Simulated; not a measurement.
The calculation used DFT PBE, scalar-relativistic, plane waves, PAW. Settings: cutoff 420 eV, Γ-centred meshes spaced at most about 0.3 Å⁻¹, and about 0.25 Å⁻¹ or finer for metals (2π included), Gaussian smearing. No spin polarisation.

These are static total energies at zero pressure.

Compare these two cells of Ga2SnTe2, each relaxed at this level.

A.

```
Ga Sn Te
1.0
     4.01384    0.00000    0.00000
    -2.00692    3.47609    0.00000
     0.00000    0.00000   11.99891
Ga Sn Te
2 1 2
Cartesian
  0.0000 0.0000 3.3165
  0.0000 0.0000 8.6824
  0.0000 0.0000 5.9995
  0.0000 2.3174 1.9912
  2.0069 1.1587 10.0077
```

B.

```
Ga Sn Te
1.0
     5.48972    0.00000    0.00000
     0.00000    5.48972    0.00000
     0.00000    0.00000    6.07526
Ga Sn Te
2 1 2
Direct
  0.00000 0.50000 0.50000
  0.50000 0.00000 0.50000
  0.00000 0.00000 0.50000
  0.50000 0.50000 0.25150
  0.50000 0.50000 0.74850
```

**Question.** Which is lower in energy, and by how much?

**Answer.** A is lower, by 210 meV/atom. A has space group P-3m1 (No. 164), 33.5 Å³/atom and no gap on its mesh; B has space group P4/mmm (No. 123), 36.6 Å³/atom and no gap. Counting Te atoms around Ga and Sn (those within 1.25 times the shortest such distance or 1.15 times the sum of covalent radii; the shortest distance is added where it is long for a bond), A has Ga 3, Sn 6 from 4.6 Å and B has Ga 4 from 3.1 Å, Sn 8 from 4.2 Å. B holds Te–Te chains (shortest 3.02 Å); in A the shortest Te–Te distance is 4.01 Å. In A, around Ga lie 3 Te at 2.67 Å and 1 Sn at 2.68 Å; Sn has 2 Ga at 2.68 Å; around Te lie 3 Ga at 2.67 Å. In B, Ga has 2 Sn at 2.74 Å and 4 Te at 3.13 Å; Sn has 4 Ga at 2.74 Å; around Te lie 2 Te at 3.02–3.06 Å and 4 Ga at 3.13 Å. Both come from invented guesses.

No dispersion correction is applied, so the spacing and binding between layers, chains or molecules are poorly described (P-3m1), and this can change margins and order among such cells. Spin–orbit coupling, which can matter for Te, is left out. Cells relaxed within their symmetry can be saddle points.
